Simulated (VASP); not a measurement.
# Al₄Co₃: self-consistent run

Al₄Co₃, slab, 7 atoms in the cell. PBE; PAW potentials Al, Co (PBE set).

The cell is changed on purpose: last atom moved by 0.05 Å along z.

What the run is for: forces.

## Input

INCAR:
```
ALGO     = Normal         # electronic algorithm
DIPOL    = 0.5 0.5 0.500
EDIFF    = 1E-6           # SCF threshold, eV
ENCUT    = 610            # plane-wave cutoff, eV
GGA      = PE             # functional
GGA_COMPAT= F            
IDIPOL   = 3            
ISIF     = 0              # what is computed and relaxed
ISMEAR   = 1              # smearing method
ISPIN    = 2              # spin polarisation
KPAR     = 4            
LASPH    = T              # aspherical terms in the spheres
LCHARG   = F              # write CHGCAR
LDIPOL   = T            
LMAXMIX  = 4              # l up to which the mixer works
LORBIT   = 11             # projections on sites
LREAL    = F              # projectors in reciprocal space
LWAVE    = F              # write WAVECAR
MAGMOM   = 0 0 0 0 2 2 2  # initial moments
NBANDS   = 54             # bands
NELM     = 200            # most SCF steps
PREC     = Accurate       # precision mode
SIGMA    = 0.05           # smearing width, eV
```

KPOINTS:
```
Automatic mesh
0
Gamma
  18 18 1
  0 0 0
```

POSCAR:
```
Al4Co3
1.0
    2.8194032100      0.0000000000      0.0000000000
    0.0000000000      2.8194032100      0.0000000000
    0.0000000000      0.0000000000     23.4582096300
Al Co
4 3
Direct
    0.0000000000      0.0000000000      0.3197174900
    0.0000000000      0.0000000000      0.4399058300
    0.0000000000      0.0000000000      0.5600941700
    0.0000000000      0.0000000000      0.6802825100
    0.5000000000      0.5000000000      0.3798116600
    0.5000000000      0.5000000000      0.5000000000
    0.5000000000      0.5000000000      0.6223197900
```

Commands:
```
cat potpaw_PBE.64/Al/POTCAR potpaw_PBE.64/Co/POTCAR > POTCAR
mpirun -np 4 vasp_std > vasp.out
```

## Result

- Magnetisation (muB): 1.274
- Gap on the mesh (eV): 0.000
- Fermi level (eV): 2.688

The largest force is 0.702 eV/A.

Limits: The moments start parallel; another order may lie lower.

VASP 6.6.1 took 450 s on 4 cores (AMD EPYC 9R45 (Zen 5)), a shared host.
